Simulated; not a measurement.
Trial structure of Zr₃TiSi₈, not yet relaxed:

```cif
data_structure
_symmetry_space_group_name_H-M 'P 1'
_symmetry_Int_Tables_number 1
_cell_length_a 5.0631
_cell_length_b 5.0631
_cell_length_c 8.5319
_cell_angle_alpha 90.000
_cell_angle_beta 90.000
_cell_angle_gamma 121.456
_cell_volume 186.58
loop_
_atom_site_label
_atom_site_type_symbol
_atom_site_fract_x
_atom_site_fract_y
_atom_site_fract_z
_atom_site_occupancy
Zr1 Zr 0.00000 0.50000 0.25000 1
Zr2 Zr 0.50000 0.00000 0.75000 1
Zr3 Zr 0.50000 0.50000 0.50000 1
Ti1 Ti 0.00000 0.00000 0.00000 1
Si1 Si 0.00000 0.50000 0.58743 1
Si2 Si 0.50000 0.00000 0.08743 1
Si3 Si 0.00000 0.50000 0.91257 1
Si4 Si 0.50000 0.00000 0.41257 1
Si5 Si 0.50000 0.50000 0.83743 1
Si6 Si 0.00000 0.00000 0.33743 1
Si7 Si 0.50000 0.50000 0.16257 1
Si8 Si 0.00000 0.00000 0.66257 1
```

Theory: DFT PBE, scalar-relativistic, plane waves, PAW. Plane waves to 420 eV, a k mesh through Γ of 4×4×2 on the computed 12-atom cell and Gaussian smearing (0.10 eV); no spin polarisation.

The zero of energy is the elements' standard structures at the same level; no fitted shifts are applied.

Problem. Estimate its pressure, forces and energy as it stands.

Solution. The pressure is 5.1 GPa (the mean over three directions, positive in compression), the largest force is 0.62 eV/Å, and the energy is −0.53 eV/atom against the elements. The shortest distance is 2.61 Å.

Problem. Is it a good guess?

Solution. A good one: relaxing gains under 0.1 eV/atom (the start's value is from the coarse mesh, so the gain is rough) in 13 ionic steps and ends at −0.54 eV/atom on the finer mesh. The symmetry stays C222 (No. 21). The volume per atom grows by 3.5 %, from 15.5 to 16.1 Å³. The shortest distance stays 2.61 Å (Si–Si). Conventional cell: a = 5.043 Å, b = 8.893 Å, c = 8.610 Å. Zr on a site of symmetry 2 is surrounded by 4 Si at 2.67–2.69 Å, 6 Si at 2.86–2.99 Å, 2 Ti at 3.33 Å and 2 Zr at 3.35 Å; Ti is surrounded by 4 Si at 2.67 Å, 6 Si at 2.84–2.92 Å and 4 Zr at 3.33 Å; Si on its first site has 3 Si at 2.62–2.71 Å, 2 Zr at 2.68 Å, 3 Zr at 2.86–2.99 Å, 2 Si at 3.00 Å and 4 Si at 3.36–3.38 Å; 4 more sites not described.

The last run used an 8×8×6 mesh (in the run's order of axes) for its 12-atom cell and Gaussian smearing of 0.10 eV. The relaxation can't lower the symmetry of the start, and the grade says only how near the guess is to its own end. A later test with randomly moved atoms came back to the same energy, though modes that don't fit the test's cell weren't probed.

Wall time of the runs with 12 atoms in the input, where recorded: PBE single point (2 runs), 3.3 to 17 s each; PBE cell relaxation (2 runs), 28 s to 2.8 min each. They ran on 4 threads of Arm Neoverse V1. Launch command: `dft run input.yaml --threads 4 --pin off --max-ram 8192MiB --backend cpu --events-out ev --progress --plain --runs-dir out`. Each time covers all that its run computed. The hosts were shared, and the program was a development build.
